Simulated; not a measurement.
Level of theory: DFT PBE, scalar-relativistic, plane waves, PAW. Settings: cutoff 420 eV, Γ-centred meshes spaced at most about 0.3 Å⁻¹, and about 0.25 Å⁻¹ or finer for metals (2π included), Gaussian smearing. No spin polarisation.

Temperature and zero-point effects are left out.

Question: Order these relaxed structures of Ti₂GeS₃ by energy, lowest first, with the energy over the lowest of them.
A.

```
Ti Ge S
1.0
     3.32319    0.00000    0.00000
    -1.66159    2.87796    0.00000
     0.00000    0.00000   10.40023
Ti Ge S
2 1 3
Direct
  0.00000 0.00000 0.34344
  0.00000 0.00000 0.65656
  0.00000 0.00000 0.00000
  0.66667 0.33333 0.19875
  0.66667 0.33333 0.80125
  0.66667 0.33333 0.50000
```

B.

```
Ti Ge S
1.0
     3.41409    0.00000    0.00000
    -1.70704    2.95669    0.00000
     0.00000    0.00000   10.70921
Ti Ge S
2 1 3
Direct
  0.66667 0.33333 0.62928
  0.33333 0.66667 0.37073
  0.00000 0.00000 0.00000
  0.33333 0.66667 0.76837
  0.66667 0.33333 0.23163
  0.00000 0.00000 0.50000
```

C.

```
Ti Ge S
1.0
     3.33938    0.00000    0.00000
    -1.66969    2.89199    0.00000
     0.00000    0.00000   21.14925
Ti Ge S
4 2 6
Cartesian
  0.0000 0.0000 6.8897
  0.0000 0.0000 3.6849
  0.0000 0.0000 17.4643
  0.0000 0.0000 14.2596
  0.0000 0.0000 0.0000
  0.0000 0.0000 10.5746
  1.6697 0.9640 5.2873
  0.0000 1.9280 2.2161
  1.6697 0.9640 18.9332
  1.6697 0.9640 12.7907
  0.0000 1.9280 8.3585
  0.0000 1.9280 15.8619
```

Answer: A (0 meV/atom), C (27 meV/atom), B (101 meV/atom). Forms: A P-6m2; C P6_3/mmc; B P-3m1. Counting Ge or S atoms around Ti (for each partner element, those within 1.25 times its shortest distance or 1.15 times the sum of covalent radii, where it is the nearest in units of that sum or under 1.3; a plus sign parts groups by distance over the sum of covalent radii): A has Ti 6+1; C has Ti 6; B has Ti 6. All come from invented guesses. The lowest form computed isn't among them: it has space group P6_3/mmc (No. 194), 18.1 Å³/atom and lies 36 meV/atom below the best shown.

The k mesh leaves some 4 meV/atom of noise in the energy of each metallic cell. No dispersion correction is applied, so the spacing and binding between layers, chains or molecules are poorly described (P6_3/mmc, P-3m1), and this can change margins and order among such cells. Cells relaxed within their symmetry can be saddle points. Some candidate types were left out of the draw beforehand, so a known form may be missing.
